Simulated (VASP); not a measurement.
# BeTe, surface energy: which settings are enough?

BeTe, slab, 18 atoms in the cell. RPBE; PAW potentials Te, Be (PBE set). VASP 6.6.1.

Wanted: surface energy within 0.02 J/m²; top spacing change within 0.8 % of the bulk spacing; face levels within 0.05 eV.

Crystal: BeTe, F-43m; Vacuum (Å): 12; k-point spacing in the plane (1/Å): 0.35; Face: (1 1 0).

Face levels: vacuum level at each face, counted from the valence top.

The series start from free planes on each face: 2; EDIFFG: -0.02; SCF threshold EDIFF (eV): 1e-6; ionic algorithm: IBRION 2; LREAL: .FALSE.; Cutoff ENCUT (eV): 320; atomic planes: 5. Each series keeps the choices made before it, and each single choice may use up half of a tolerance. Times cover all steps of a run.

## EDIFFG

| EDIFFG | Surface energy (J/m²) | Top spacing change (% of the bulk spacing) | Face levels, largest deviation (eV) |
|---|---|---|---|
| -0.1 | 0.305 | -10.19 | 0.037 |
| -0.05 | 0.303 | -10.21 | 0.004 |
| -0.02 | 0.303 | -9.98 | 0.003 |
| -0.01 | 0.303 | -9.98 | 0.003 |
| -0.005 (reference) | 0.303 | -9.98 | 0.000 |

Chosen: -0.05, the loosest value from which every tighter one stays within half of the tolerance.

## SCF threshold EDIFF (eV)

| SCF threshold EDIFF (eV) | Surface energy (J/m²) | Top spacing change (% of the bulk spacing) | Face levels, largest deviation (eV) |
|---|---|---|---|
| 0.0001 | 0.303 | -10.38 | 0.011 |
| 1e-5 | 0.303 | -10.34 | 0.002 |
| 1e-6 | 0.303 | -10.21 | 0.001 |
| 1e-7 (reference) | 0.303 | -10.30 | 0.000 |

Chosen: 0.0001.

## Ionic algorithm

| Ionic algorithm | Surface energy (J/m²) | Top spacing change (% of the bulk spacing) | Face levels, largest deviation (eV) | Time (s) |
|---|---|---|---|---|
| IBRION 2 | 0.303 | -10.38 | 0.000 | 108 |
| IBRION 1 | 0.304 | -9.75 | 0.006 | 110 |
| IBRION 1, MAXMIX 40 | 0.304 | -9.80 | 0.016 | 114 |
| IBRION 2, POTIM 0.2 | 0.303 | -10.25 | 0.010 | 140 |
| IBRION 3 | 0.305 | -9.70 | 0.004 | 133 |

Chosen: IBRION 2; no other choice that stays within half of the tolerance saves 30 % of the time.

## LREAL

| LREAL | Surface energy (J/m²) | Top spacing change (% of the bulk spacing) | Face levels, largest deviation (eV) | Time (s) |
|---|---|---|---|---|
| .FALSE. | 0.303 | -10.38 | 0.000 | 108 |
| Auto | 0.303 | -10.41 | 0.003 | 136 |

Chosen: .FALSE..

## Cutoff ENCUT (eV)

| Cutoff ENCUT (eV) | Surface energy (J/m²) | Top spacing change (% of the bulk spacing) | Face levels, largest deviation (eV) |
|---|---|---|---|
| 250 | 0.303 | -10.39 | 0.002 |
| 290 | 0.303 | -10.39 | 0.001 |
| 320 | 0.303 | -10.38 | 0.001 |
| 380 (reference) | 0.303 | -10.40 | 0.000 |

Chosen: 250.

## Atomic planes

| Atomic planes | Surface energy (J/m²) | Top spacing change (% of the bulk spacing) | Face levels, largest deviation (eV) |
|---|---|---|---|
| 4 | 0.298 | -9.78 | 0.126 |
| 5 | 0.303 | -10.39 | 0.093 |
| 7 | 0.303 | -10.24 | 0.030 |
| 9 (reference) | 0.303 | -10.35 | 0.000 |

Chosen: 9; the next looser run is off by more than half of the tolerance, so convergence isn't shown beyond this value.

## All choices together

| Input | Surface energy (J/m²) | Top spacing change (% of the bulk spacing) | Face levels, largest deviation (eV) |
|---|---|---|---|
| program defaults, thin vacuum, coarse mesh (naive) | 0.307 | -9.93 | 0.067 |
| chosen settings | 0.303 | -10.35 | 0.011 |
| reference settings throughout | 0.301 | -9.96 | 0.000 |

The chosen settings stay within the tolerance of the reference run, but the reference itself isn't shown to be converged in: atomic planes.

Values of the reference run: Face levels: 5.203, 5.203 eV.

## The input

INCAR.step1:
```
SYSTEM = BeTe
PREC = Accurate
ENCUT = 250
EDIFF = 1E-4
ISMEAR = 0
SIGMA = 0.05
LREAL = .FALSE.
LASPH = .TRUE.
ALGO = Normal
NELM = 120
LWAVE = .FALSE.
LCHARG = .FALSE.
GGA = RP
KPAR = 8
```

INCAR.step2, as INCAR.step1 but for:
```
- KPAR = 8
```

INCAR.step3, as INCAR.step2 but for:
```
+ LVHAR = .TRUE.
+ LVACPOTAV = .TRUE.
+ LDIPOL = .TRUE.
+ IDIPOL = 3
+ DIPOL = 0.5 0.5 0.5
+ IBRION = 2
+ NSW = 80
+ EDIFFG = -0.05
+ ISIF = 2
```

KPOINTS.step1:
```
Automatic mesh
0
Gamma
  5 4 26
  0 0 0
```

KPOINTS.step2:
```
Automatic mesh
0
Gamma
  5 4 1
  0 0 0
```

POSCAR.step1:
```
BeTe
1.0
    4.0436103968      0.0000000000      0.0000000000
    0.0000000000      5.7185286641      0.0000000000
    2.0218051984      2.8592643320      2.0218051984
Te Be
1 1
Direct
    0.5000000000      0.7500000000      0.0000000000
    0.0000000000      0.0000000000      0.0000000000
```

POSCAR.step2:
```
BeTe
1.0
    4.0436103968      0.0000000000      0.0000000000
    0.0000000000      5.7185286641      0.0000000000
    0.0000000000      0.0000000000     28.1744415887
Te Be
9 9
Direct
    0.7500000000      0.0000000000      0.2129589678
    0.2500000000      0.5000000000      0.2847192259
    0.7500000000      0.0000000000      0.3564794839
    0.2500000000      0.5000000000      0.4282397420
    0.7500000000      0.0000000000      0.5000000000
    0.2500000000      0.5000000000      0.5717602580
    0.7500000000      0.0000000000      0.6435205161
    0.2500000000      0.5000000000      0.7152807741
    0.7500000000      0.0000000000      0.7870410322
    0.2500000000      0.2500000000      0.2129589678
    0.7500000000      0.7500000000      0.2847192259
    0.2500000000      0.2500000000      0.3564794839
    0.7500000000      0.7500000000      0.4282397420
    0.2500000000      0.2500000000      0.5000000000
    0.7500000000      0.7500000000      0.5717602580
    0.2500000000      0.2500000000      0.6435205161
    0.7500000000      0.7500000000      0.7152807741
    0.2500000000      0.2500000000      0.7870410322
```

POSCAR.step3:
```
BeTe
1.0
    4.0436103968      0.0000000000      0.0000000000
    0.0000000000      5.7185286641      0.0000000000
    0.0000000000      0.0000000000     28.1744415887
Te Be
9 9
Selective dynamics
Direct
    0.7500000000      0.0000000000      0.2129589678  T T T
    0.2500000000      0.5000000000      0.2847192259  T T T
    0.7500000000      0.0000000000      0.3564794839  F F F
    0.2500000000      0.5000000000      0.4282397420  F F F
    0.7500000000      0.0000000000      0.5000000000  F F F
    0.2500000000      0.5000000000      0.5717602580  F F F
    0.7500000000      0.0000000000      0.6435205161  F F F
    0.2500000000      0.5000000000      0.7152807741  T T T
    0.7500000000      0.0000000000      0.7870410322  T T T
    0.2500000000      0.2500000000      0.2129589678  T T T
    0.7500000000      0.7500000000      0.2847192259  T T T
    0.2500000000      0.2500000000      0.3564794839  F F F
    0.7500000000      0.7500000000      0.4282397420  F F F
    0.2500000000      0.2500000000      0.5000000000  F F F
    0.7500000000      0.7500000000      0.5717602580  F F F
    0.2500000000      0.2500000000      0.6435205161  F F F
    0.7500000000      0.7500000000      0.7152807741  T T T
    0.2500000000      0.2500000000      0.7870410322  T T T
```

Commands (each step's output is kept before the next begins):
```
cat potpaw_PBE.64/Te/POTCAR potpaw_PBE.64/Be/POTCAR > POTCAR
cp INCAR.step1 INCAR
cp KPOINTS.step1 KPOINTS
cp POSCAR.step1 POSCAR
mpirun -np 8 vasp_std > vasp.out
rm WAVECAR CHG
cp INCAR.step2 INCAR
cp KPOINTS.step2 KPOINTS
cp POSCAR.step2 POSCAR
mpirun -np 8 vasp_std > vasp.out
rm WAVECAR CHG
cp INCAR.step3 INCAR
cp POSCAR.step3 POSCAR
mpirun -np 8 vasp_std > vasp.out
```

Limits: The face is cut as in the bulk; no reconstruction is tried; band edges are those on the mesh, and even and odd meshes hold different points.

The chosen input took VASP 6.6.1 160 s on 8 cores (Intel Xeon Platinum 8259CL @ 2.50GHz (Skylake/Cascade Lake)), a shared host.

## An input that fails: ionic steps asked for in every step of the chain, without IBRION and POTIM

VASP's message: Fatal error! IBRION=0, but no entry for POTIM on file INCAR. MUST be specified!.

k-point spacing in the plane (1/Å): 0.35 becomes 0.9.

Changes against the starting input:
```
- ISMEAR = 0
+ ISMEAR = -5
+ NSW = 30
```
